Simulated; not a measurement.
Runs of the program on AlO. Symmetry: Pm-3m, No. 221, cubic system. The conventional cell has a = 2.769 Å, b = 2.769 Å, c = 2.769 Å, α = 90.00°, β = 90.00°, γ = 90.00°. Al (site symmetry m-3m) is surrounded by 8 O at 2.40 Å. Around O (site symmetry m-3m) lie 8 Al at 2.40 Å. The cell was built by a generator and needn't be a form met in nature.

```tsv
level	cell	cutoff (eV)	target pressure (GPa)	gap on the mesh (eV)	pressure (GPa)	relaxed volume (Å³/atom)
r2SCAN	relaxed to 5 GPa	500	5	none	5.0	-
revPBE	relaxed	420	-	none	0.0	10.82
r2SCAN	relaxed	500	-	none	0.0	10.32
RPBE	relaxed	420	-	none	0.0	(b)
r2SCAN	relaxed to 10 GPa	500	10	none	10.0	-
r2SCAN	relaxed to 2 GPa	500	2	none	2.0	-
LDA	relaxed	420	-	none	0.0	(a)
PBEsol	relaxed	420	-	none	0.0	10.28
BLYP	relaxed	420	-	none	0.0	11.01
r2SCAN	relaxed to 30 GPa	500	30	none	30.0	-
r2SCAN	relaxed	500	0	none	0.0	10.32
r2SCAN	relaxed to 20 GPa	500	20	none	20.0	-
```

Alike in all rows: task relaxation of cell and atoms; potentials or basis built-in PAW; no spin polarisation; k mesh 10 × 10 × 10; smearing fermi-dirac 0.05 eV.

Estimate the missing entries.

(a) 9.97; (b) 10.88.

Caveats: the plane-wave basis is chosen anew once the cell has moved, so the energies of steps on either side of that aren't comparable; an odd number of electrons without spin polarisation forces a metal; a magnetic or distorted state may lie lower; the PAW data sets come from PBE, with cores solved anew for the run's functional, which leaves a small shift of forces and pressure; the volume moved by over 15 % (some runs).

A gap of «none» marks a metal or a gap under the smearing width.

Runs at the PBE level aren't shown here.

Wall times with 2 atoms in the input: PBEsol cell relaxation, 3.2 s; revPBE cell relaxation, 3.3 s; RPBE cell relaxation, 3.4 s; BLYP cell relaxation, 3.4 s; LDA cell relaxation, 3.6 s; r2SCAN cell relaxation (7 runs), 5.9 to 8.8 s each. They ran on 2 threads of Arm Neoverse V1. Launch command: `dft run input.yaml --threads 2 --pin off --max-ram 5632MiB --backend cpu --events-out ev --progress --plain --runs-dir out`. Each time covers all that its run computed. The hosts were shared, and the program was a development build.
